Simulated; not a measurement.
## An added B started as a split pair with a N atom in zincblende BN, 65 atoms, charge +2

All numbers come from an electronic-structure code (PAW, plane waves, no spin–orbit coupling) at the single k point (¼, ¼, ¼) without its symmetry partners. The atoms were relaxed with PBEsol in a fixed cell; other functionals are single points on those atoms unless said otherwise. The valence top and gap of the host come from its small cell on a dense mesh, with the band extrema sought between the mesh points, lined up by the mean potential, PBEsol gap 4.30 eV, r²SCAN gap 5.01 eV. The charge correction uses an assumed dielectric constant of 7.1.

Relaxed structure:

```
CELL_PARAMETERS angstrom
7.21159 0.00000 0.00000
0.00000 7.21159 0.00000
0.00000 0.00000 7.21159
ATOMIC_POSITIONS crystal
B 0.99689 0.00051 0.00038
B 0.00163 0.00107 0.49438
B 0.00164 0.49448 0.00095
B 0.99724 0.49886 0.49873
B 0.49421 0.00172 0.00159
B 0.49568 0.00034 0.49911
B 0.49568 0.49922 0.00022
B 0.49461 0.49411 0.49400
B 0.24710 0.24897 0.99961
B 0.24701 0.24888 0.49794
B 0.24930 0.74870 0.00167
B 0.25046 0.74941 0.49694
B 0.74718 0.24709 0.00146
B 0.74650 0.24570 0.49686
B 0.74201 0.75416 0.00750
B 0.74539 0.74974 0.47106
B 0.24710 0.99974 0.24886
B 0.24929 0.00177 0.74857
B 0.24702 0.49807 0.24876
B 0.25044 0.49706 0.74929
B 0.74720 0.00159 0.24695
B 0.74197 0.00764 0.75402
B 0.74652 0.49701 0.24559
B 0.74538 0.47118 0.74957
B 0.99781 0.24901 0.24890
B 0.99900 0.24581 0.74938
B 0.99901 0.74952 0.24569
B 0.02571 0.75050 0.75045
B 0.49619 0.24888 0.24875
B 0.49434 0.24693 0.74850
B 0.49436 0.74863 0.24682
B 0.48846 0.75421 0.75410
B 0.80010 0.69706 0.69692
N 0.12219 0.12460 0.12449
N 0.12249 0.12302 0.62405
N 0.12252 0.62419 0.12291
N 0.12853 0.62336 0.62325
N 0.62194 0.12520 0.12506
N 0.62100 0.12474 0.62416
N 0.62103 0.62428 0.12460
N 0.61787 0.62842 0.62829
N 0.37209 0.37440 0.12440
N 0.37362 0.37404 0.62399
N 0.37152 0.87476 0.12508
N 0.37200 0.87567 0.62413
N 0.87262 0.37416 0.12286
N 0.87333 0.36846 0.62326
N 0.87244 0.87570 0.12459
N 0.86803 0.87893 0.62833
N 0.37208 0.12454 0.37429
N 0.37150 0.12520 0.87463
N 0.37364 0.62411 0.37392
N 0.37200 0.62425 0.87556
N 0.87262 0.12298 0.37404
N 0.87243 0.12473 0.87555
N 0.87333 0.62342 0.36832
N 0.86809 0.62848 0.87881
N 0.12201 0.37469 0.37456
N 0.12267 0.37408 0.87299
N 0.12268 0.87312 0.37397
N 0.12632 0.87642 0.87630
N 0.62348 0.37396 0.37383
N 0.62037 0.37052 0.87610
N 0.62037 0.87624 0.37039
N 0.61908 0.87753 0.87740
```

Chemical potentials μ are those of reference phases of the elements at zero temperature by the same functional (the usual solids, diamond for C, grey Sn, and the molecules H2, N2, O2, F2, Cl2, Br2 and S8).

```tsv
functional	E(defect) − E(host) − Σ nμ + q·E_VBM (eV)	monopole (eV)	alignment (eV)	formation energy at E_F = VBM (eV)	moment (μB)	wall time, shared host
PBEsol	5.32	1.60	0.12	7.04	1.0	90 s on 7 threads of Neoverse-V2 (relaxation)
r²SCAN	5.40	1.60	0.12	7.12	1.0	30 s on 7 threads of Neoverse-V2
```

How does the monopole term follow by hand for this cubic cell?

q²·α·e²/(4πε₀)/(2εL) with the Madelung constant α = 2.837 and e²/4πε₀ = 14.40 eV·Å: 4 × 2.837 × 14.40 / (2 × 7.1 × 7.212) = 1.60 eV.

r²SCAN one-electron levels near the gap (the ten most localised at most), from the host's valence top, not corrected for the charge's images:

```
level (eV)  spin  filling  atoms sharing it  element of the atom with most weight
      2.45    up     1.00               5.5                                     B
      4.54  down     0.00               8.2                                     B
```

All elements are taken at their own reference at once; growth conditions shift these energies, within the limits that competing phases set.

One k point and a cell of this size can leave errors of several tenths of an eV in such numbers.
